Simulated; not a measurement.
Structure search for Mg3BeTe4

Level of theory: DFT PBE, scalar-relativistic, plane waves, PAW. Settings: cutoff 420 eV, Γ-centred meshes spaced at most about 0.3 Å⁻¹ (2π included), Gaussian smearing. No spin polarisation.

Formation energies are uncorrected and refer to the elements' standard structures at the same level.

These are static total energies at zero pressure. Only the structures computed here compete, so a lower one can exist. Spin–orbit coupling, which can matter for Te, is left out. Kohn–Sham gaps at this level usually fall short of measured ones. The missing spin–orbit coupling can work the other way here. The reference form of Te is held partly by dispersion forces, which this level lacks.

Invented guesses were relaxed alike, and ends that match in structure were merged. ΔE counts from the first row. Coordination counts Te atoms around Be and Mg (those within 1.25 times the shortest such distance or 1.15 times the sum of covalent radii; a plus sign parts nearer from farther groups; a slash parts the counts of unlike sites).

```csv
#,reached from,type and space group,atoms,Å³/atom,coordination,ΔE (meV/atom),gap on mesh (eV)
1,a cell proposed by chemical analogy,Pmn2_1 (No. 31),16,31.2,"Mg 4, Be 4",0,2.44
2,a cell proposed by chemical analogy,I-42m (No. 121),8,31.2,"Mg 4, Be 4",4,2.41
3,a cell proposed by chemical analogy,P-43m (No. 215),8,31.2,"Mg 4, Be 4",15,2.35
4,a cell proposed by chemical analogy,P-4m2 (No. 115),8,31.3,"Mg 4, Be 4",25,2.29
5,NbCu3Se4 type (P-43m),P-43m (No. 215),8,36.3,"Mg 4, Be 4",64,2.29
6,a cell proposed by chemical analogy,P3m1 (No. 156),8,26.4,"Mg 3+3/6, Be 1+3",102,0.56
```

The lowest: Space group Pmn2_1 (No. 31), orthorhombic, a = 8.904 Å, b = 7.702 Å, c = 7.276 Å. Mg on a site of symmetry 1 is surrounded by 4 Te at 2.79–2.82 Å; Mg on a site of symmetry m is surrounded by 4 Te at 2.81–2.85 Å; Be is surrounded by 4 Te at 2.47–2.49 Å; Te on a site of symmetry m has 1 Be at 2.47 Å and 3 Mg at 2.79–2.81 Å; Te on a second site of symmetry m is surrounded by 1 Be at 2.47 Å and 3 Mg at 2.81–2.83 Å; 1 more site not described. Its energy over the elements is −0.728 eV/atom. A negative formation energy is needed for stability but isn't enough: competing phases decide. An observed structure of this formula, if there is one, may be missing.

```yaml
crystal:
  lattice:
    - [8.90382, 0.00000, 0.00000]
    - [0.00000, 7.70227, 0.00000]
    - [0.00000, 0.00000, 7.27582]
  atoms:
    - { symbol: Mg, position: [0.25238, 0.67064, 0.49939] }
    - { symbol: Mg, position: [0.74762, 0.67064, 0.49939] }
    - { symbol: Mg, position: [0.00000, 0.15635, 0.49662] }
    - { symbol: Mg, position: [0.24762, 0.32936, 0.99939] }
    - { symbol: Mg, position: [0.75238, 0.32936, 0.99939] }
    - { symbol: Mg, position: [0.50000, 0.84365, 0.99662] }
    - { symbol: Be, position: [0.00000, 0.82969, 0.99910] }
    - { symbol: Be, position: [0.50000, 0.17031, 0.49910] }
    - { symbol: Te, position: [0.00000, 0.82397, 0.33876] }
    - { symbol: Te, position: [0.00000, 0.13179, 0.88450] }
    - { symbol: Te, position: [0.50000, 0.17603, 0.83876] }
    - { symbol: Te, position: [0.50000, 0.86821, 0.38450] }
    - { symbol: Te, position: [0.27131, 0.32136, 0.38611] }
    - { symbol: Te, position: [0.72869, 0.32136, 0.38611] }
    - { symbol: Te, position: [0.22869, 0.67864, 0.88611] }
    - { symbol: Te, position: [0.77131, 0.67864, 0.88611] }
```

The second: Space group I-42m (No. 121), tetragonal, a = 6.309 Å, c = 12.525 Å. Around Mg on a site of symmetry -4 lie 4 Te at 2.80 Å; Mg on a site of symmetry -42m has 4 Te at 2.84 Å; Be is surrounded by 4 Te at 2.48 Å; around Te lie 1 Be at 2.48 Å and 3 Mg at 2.80–2.84 Å. Counting Te atoms around Be and Mg, the first and the second both have Mg 4, Be 4. Cells relaxed within their symmetry can be saddle points.

```cif
data_structure
_symmetry_space_group_name_H-M 'P 1'
_symmetry_Int_Tables_number 1
_cell_length_a 7.6890
_cell_length_b 7.6890
_cell_length_c 7.6890
_cell_angle_alpha 131.560
_cell_angle_beta 131.560
_cell_angle_gamma 70.925
_cell_volume 249.25
loop_
_atom_site_label
_atom_site_type_symbol
_atom_site_fract_x
_atom_site_fract_y
_atom_site_fract_z
_atom_site_occupancy
Mg1 Mg 0.25000 0.75000 0.50000 1
Mg2 Mg 0.75000 0.25000 0.50000 1
Mg3 Mg 0.50000 0.50000 0.00000 1
Be1 Be 0.00000 0.00000 0.00000 1
Te1 Te 0.65810 0.65810 0.54700 1
Te2 Te 0.11110 0.11110 0.45300 1
Te3 Te 0.34190 0.88889 0.00000 1
Te4 Te 0.88889 0.34190 0.00000 1
```

Some structure types and database cells were kept out of the candidates from the start, so a known form may be missing.
